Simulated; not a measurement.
# YPb3 in the AuCu3-type structure

Computed with an electronic-structure code (plane waves, PAW, 420 eV cutoff): PBE, scalar-relativistic, no spin polarisation, Γ-centred 8×8×8 mesh, 0.05 eV Gaussian smearing. The datasets are the program's generated set soft_2.

```cif
data_structure
_symmetry_space_group_name_H-M 'P 1'
_symmetry_Int_Tables_number 1
_cell_length_a 4.8986
_cell_length_b 4.8986
_cell_length_c 4.8986
_cell_angle_alpha 90.000
_cell_angle_beta 90.000
_cell_angle_gamma 90.000
_cell_volume 117.55
loop_
_atom_site_label
_atom_site_type_symbol
_atom_site_fract_x
_atom_site_fract_y
_atom_site_fract_z
_atom_site_occupancy
Y1 Y 0.00000 0.00000 0.00000 1
Pb1 Pb 0.00000 0.50000 0.50000 1
Pb2 Pb 0.50000 0.50000 0.00000 1
Pb3 Pb 0.50000 0.00000 0.50000 1
```

The start was a prototype's sites filled with these elements; the Crystallography Open Database holds the compound in this structure.

Task: Which orbitals carry the states at the Fermi level, and how many states are there?

Result: Within 0.1 eV of it: Pb 6p 57 %, Y 4d 31 %, Pb 6s 9 % (shares among the projected shells). The Fermi level sits on a steep edge: the density of states is 3.7, 3.1 and 1.5 states/eV per cell at −0.1, 0 and +0.1 eV.

Density of states (tetrahedra, averaged over 0.4 eV; states/eV per cell of 4 atoms; energy in eV from the Fermi level; projections on Löwdin-orthogonalised atomic orbitals, summed over sites):

```tsv
E	total	Pb 6p	Y 4d	Pb 6s	Y 5s	Pb 5d
-4.45	0.01	0.01	0.00	0.00	0.00	0.00
-4.05	0.59	0.46	0.04	0.01	0.06	0.00
-3.65	1.69	1.28	0.14	0.07	0.15	0.01
-3.25	1.98	1.53	0.16	0.12	0.12	0.01
-2.85	2.35	1.86	0.23	0.13	0.07	0.01
-2.45	2.81	2.14	0.47	0.11	0.03	0.01
-2.05	2.87	2.05	0.59	0.14	0.03	0.01
-1.65	3.11	1.95	0.83	0.22	0.05	0.01
-1.25	2.22	1.35	0.52	0.26	0.06	0.01
-0.85	2.11	1.24	0.61	0.20	0.02	0.01
-0.45	0.94	0.51	0.34	0.06	0.01	0.00
-0.05	2.85	1.58	0.87	0.26	0.06	0.01
0.35	2.96	1.61	0.91	0.30	0.04	0.01
0.75	2.33	1.00	0.97	0.21	0.07	0.01
1.15	3.34	1.14	1.62	0.20	0.27	0.01
1.55	4.90	0.85	3.52	0.21	0.14	0.02
1.95	5.77	1.04	3.81	0.34	0.31	0.02
2.35	3.06	0.95	1.59	0.21	0.12	0.01
2.75	4.07	1.88	1.41	0.14	0.20	0.01
3.15	2.70	1.44	0.59	0.06	0.19	0.00
3.55	3.71	2.01	0.79	0.10	0.21	0.01
3.95	3.08	1.90	0.53	0.08	0.10	0.00
4.35	2.92	1.88	0.46	0.04	0.06	0.00
4.75	3.14	2.01	0.71	0.02	0.05	0.00
5.15	2.60	1.64	0.55	0.01	0.09	0.00
```

With 53 valence electrons in the calculation's cell and no magnetic order, the bands, two electrons each, can't all be full or empty: band theory demands a metal. (Only strong correlation, outside this picture, could make a Mott insulator of it.)

These numbers lack spin–orbit coupling. The relaxed cell is 5 % larger in volume than the cell of this structure in the Crystallography Open Database (27.89 Å³/atom, 1964).

The PBE single point behind this (4 atoms in its input) took 29 s of wall time on 2 threads of Arm Neoverse V2, with a peak memory of 0.55 GiB. The command was `dft run input.yaml --threads 2 --pin off --max-ram 2662MiB --backend cpu --events-out ev --progress --plain --runs-dir out`. The host was shared, and the program was a development build.
